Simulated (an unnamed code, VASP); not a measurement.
# MoH5: VASP beside the unnamed code

```
H Mo
1.0
     3.63844    0.00000    0.00000
     0.00000    3.63844    0.00000
     0.00000    0.00000    4.20391
H Mo
5 1
Direct
  0.00000 0.50000 0.50000
  0.50000 0.00000 0.50000
  0.00000 0.00000 0.66899
  0.00000 0.00000 0.33101
  0.50000 0.50000 0.50000
  0.50000 0.50000 0.00000
```

Alike in both runs: task relaxation of cell and atoms; functional PBE; k mesh 6 × 6 × 4; occupations gaussian, width 0.1 eV; no spin polarisation.

```csv
,VASP,unnamed code
version,VASP 6.6.1,unnamed code
potentials or method,"VASP PAW PBE potentials, release 64 (H, Mo_sv)","scalar-relativistic, plane waves, PAW"
plane-wave cutoff (eV),600,420
valence electrons in the cell,19,19
```

The unnamed code gave:

```
gap on the k mesh at the Fermi level, each at its own relaxed structure (eV) : none
relaxed volume (Å³/atom)                                                     : 5.34
relaxed cell length with the largest relative difference (Å)                 : 3.443
energy change over the relaxation (meV/atom)                                 : -804
```

Problem. What did VASP give for the same quantities?

Solution. gap on the k mesh at the Fermi level, each at its own relaxed structure (eV): none; relaxed volume (Å³/atom): 5.35; relaxed cell length with the largest relative difference (Å): 3.444; energy change over the relaxation (meV/atom): -803.

A gap of «none» marks a metal or a gap that the smearing closes.

Caveats: the k mesh is coarse (spacing up to 0.37 Å⁻¹), so the values aren't converged; the volume moved by over 15 % (VASP).

Cost of the runs:

|  | VASP | unnamed code |
| --- | --- | --- |
| wall time | not given | 54 s |
| run on | 1 core | 1 thread |
| processor | Intel Xeon Platinum 8559C (Emerald Rapids) | Intel Xeon at 2.5 GHz (Skylake/Cascade Lake) |
| launch command | `mpirun -np 1 vasp_std > vasp.out` | `dft run input.yaml --threads 1 --pin off --max-ram 2560MiB --backend cpu --events-out ev --progress --plain --runs-dir out` |

Each time is that of a single run on a shared host, so it is rough. The unnamed code's time covers its whole relaxation, of 18 steps. The unnamed code was a development build.
